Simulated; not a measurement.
A N vacancy in zincblende GaN, 63 atoms, charge +2

All numbers come from an electronic-structure code (PAW, plane waves, no spin–orbit coupling) at the single k point (¼, ¼, ¼) without its symmetry partners. The atoms were relaxed with PBEsol in a fixed cell; other functionals are single points on those atoms unless said otherwise. The valence top and gap of the host come from its small cell on a dense mesh, with the band extrema sought between the mesh points, lined up by the mean potential, PBEsol gap 1.70 eV, HSE06 gap 3.00 eV. The charge correction uses an assumed dielectric constant of 9.7.

Cell: a = 8.996 Å, b = 8.996 Å, c = 8.996 Å, α = 90.00°, β = 90.00°, γ = 90.00°.

Nearest atoms after relaxation, from the placed atom (for vacancies from the middle of the vacant sites): Ga at 2.13 Å, Ga at 2.13 Å, Ga at 2.14 Å, Ga at 2.15 Å, N at 3.18 Å, N at 3.18 Å, N at 3.18 Å, N at 3.18 Å.

Chemical potentials μ are those of reference phases of the elements at zero temperature by the same functional (the usual solids, diamond for C, grey Sn, and the molecules H2, N2, O2, F2, Cl2, Br2 and S8).

```tsv
functional	E(defect) − E(host) − Σ nμ + q·E_VBM (eV)	monopole (eV)	alignment (eV)	formation energy at E_F = VBM (eV)	moment (μB)	wall time, shared host
PBEsol	1.48	0.94	-0.40	2.02	1.0	9.3 s on NVIDIA GB300 (relaxation)
HSE06	0.10	0.94	-0.36	0.68	1.0	43 s on NVIDIA GB300
```

Question: How does the monopole term follow by hand for this cubic cell?

Answer: q²·α·e²/(4πε₀)/(2εL) with the Madelung constant α = 2.837 and e²/4πε₀ = 14.40 eV·Å: 4 × 2.837 × 14.40 / (2 × 9.7 × 8.996) = 0.94 eV.

HSE06 one-electron levels near the gap (the ten most localised at most), from the host's valence top, not corrected for the charge's images:

```csv
level (eV),spin,filling,atoms sharing it,element of the atom with most weight
-0.22,up,1.00,38.4,spread
-0.22,up,1.00,38.4,spread
-0.20,down,1.00,38.5,spread
-0.20,down,1.00,38.5,spread
0.49,up,1.00,14.6,Ga
1.79,down,0.00,12.5,Ga
```

All elements are taken at their own reference at once; growth conditions shift these energies, within the limits that competing phases set.

One k point and a cell of this size can leave errors of several tenths of an eV in such numbers.
